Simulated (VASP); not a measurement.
# Ga: free atom by spin multiplicity

Ga, atom in box, 1 atom in the cell. PBE, fixed spin multiplicity; PAW potentials Ga_d (PBE set).

Vacuum (Å): 15.

## Input

INCAR.step1:
```
SYSTEM = Ga
PREC = Accurate
ENCUT = 700
EDIFF = 1E-5
NELM = 70
ALGO = All
ISMEAR = 0
SIGMA = 0.002
LREAL = .False.
LASPH = .True.
LMAXMIX = 4
LORBIT = 11
LWAVE = .False.
LCHARG = .False.
GGA = PE
ISYM = 0
ISPIN = 2
NBANDS = 16
NUPDOWN = 1
MAGMOM = 1
```

INCAR.step2, as INCAR.step1 but for:
```
- NUPDOWN = 1
- MAGMOM = 1
+ NUPDOWN = 3
+ MAGMOM = 3
```

INCAR.step3 changes the same tags again: MAGMOM = 5; NUPDOWN = 5.

KPOINTS:
```
k-points
0
Gamma
  1 1 1
```

POSCAR:
```
Ga
1.0
   15.0000000000      0.0000000000      0.0000000000
    0.0000000000     15.3000000000      0.0000000000
    0.0000000000      0.0000000000     15.6000000000
Ga
1
Direct
    0.5000000000      0.5000000000      0.5000000000
```

Commands (each step's output is kept before the next begins):
```
cat potpaw_PBE.64/Ga_d/POTCAR > POTCAR
cp INCAR.step1 INCAR
mpirun -np 4 vasp_gam > vasp.out
rm WAVECAR CHG
cp INCAR.step2 INCAR
mpirun -np 4 vasp_gam > vasp.out
rm WAVECAR CHG
cp INCAR.step3 INCAR
mpirun -np 4 vasp_gam > vasp.out
```

## Result

- Unpaired electrons plus one, at the lowest energy: 2
- Energy of the lowest multiplicity (eV, against VASP's reference atom): -0.29

Energy by multiplicity:

| Unpaired electrons plus one | Energy (eV) | Whole occupations |
|---|---|---|
| 2 | 0.000 | yes |
| 4 | 5.106 | yes |
| 6 | 25.213 | no |

Limits: A fixed number of unpaired electrons doesn't make a pure spin state.

VASP 6.6.1 took 888 s on 4 cores (AMD EPYC 9R45 (Zen 5)), a shared host.
